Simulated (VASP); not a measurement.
# C: GW band gap, scheme by scheme

C, Fd-3m (no. 227), 2 atoms in the cell. PBE, GW; PAW potentials C_GW (PBE set).

| GW scheme | Iterations | Frequency points | Quasiparticle gap on the mesh (eV) | Gap of the starting point on the mesh (eV) | Quasiparticle gap at the zone centre (eV) | Starting gap at the zone centre (eV) | Correction of the gap between the band edges on the mesh (eV) | Time (s) |
|---|---|---|---|---|---|---|---|---|
| evGW0 low-scaling | 4 | 12 | 5.99 | 4.43 | 7.49 | 5.58 | 1.56 | 114 |
| evGW0 | 4 | 48 | 6.03 | 4.43 | 7.53 | 5.58 | 1.60 | 8.8 |
| QSGW0 | 4 | 48 | 6.03 | 4.43 | 7.58 | 5.58 | 1.60 | 19 |
| COHSEX | 6 | 1 | 7.16 | 4.43 | 8.69 | 5.58 | 2.73 | 20 |

Limits: the gaps are those between levels on the mesh, so a band edge that lies off it isn't seen; row 4: static COHSEX leaves out the dynamics of the screening and gives gaps that are too wide.

## Input of the first row

INCAR.step1:
```
SYSTEM = C
PREC = Accurate ; ENCUT = 500
ISMEAR = 0 ; SIGMA = 0.05
LASPH = .True. ; LREAL = .False.
GGA = PE ; ALGO = Normal
EDIFF = 1E-8 ; NELM = 150
LWAVE = .True. ; LCHARG = .False.
KPAR = 4
```

INCAR.step2, as INCAR.step1 but for:
```
- ALGO = Normal
- NELM = 150
+ ALGO = Exact
+ NELM = 1
+ ISTART = 1
+ NBANDS = 76
+ LOPTICS = .True.
```

INCAR.step3:
```
SYSTEM = C
PREC = Accurate ; ENCUT = 500
ISMEAR = 0 ; SIGMA = 0.05
LASPH = .True. ; LREAL = .False.
GGA = PE ; ALGO = EVGW0R
NBANDS = 76 ; NBANDSGW = 14
ENCUTGW = 200 ; NOMEGA = 12
PRECFOCK = Fast ; ISTART = 1
LWAVE = .False. ; LCHARG = .False.
NELMGW = 4 ; MAXMEM = 1800
LFOCKSTD = .True.
```

KPOINTS:
```
k-points
0
Gamma
  4 4 4
```

POSCAR:
```
C
1.0
    0.0000000000      1.7833700000      1.7833700000
    1.7833700000      0.0000000000      1.7833700000
    1.7833700000      1.7833700000      0.0000000000
C
2
Direct
    0.7500000000      0.7500000000      0.7500000000
    0.5000000000      0.5000000000      0.5000000000
```

Commands (each step's output is kept before the next begins):
```
cat potpaw_PBE.64/C_GW/POTCAR > POTCAR
cp INCAR.step1 INCAR
mpirun -np 4 vasp_std > vasp.out
cp INCAR.step2 INCAR
mpirun -np 4 vasp_std > vasp.out
cp INCAR.step3 INCAR
mpirun -np 4 vasp_std > vasp.out
```

Changes of the last row against the first:
```
(step 3)
- ALGO = EVGW0R
- NOMEGA = 12
- NELMGW = 4
- MAXMEM = 1800
- LFOCKSTD = True
+ ALGO = QPGW
+ NOMEGA = 1
+ NELMGW = 6
+ LOPTICS = True
+ LPEAD = True
+ KPAR = 4
```

VASP 6.6.1 took 114 s on 4 cores (Intel Xeon 6975P-C (Granite Rapids)), a shared host.
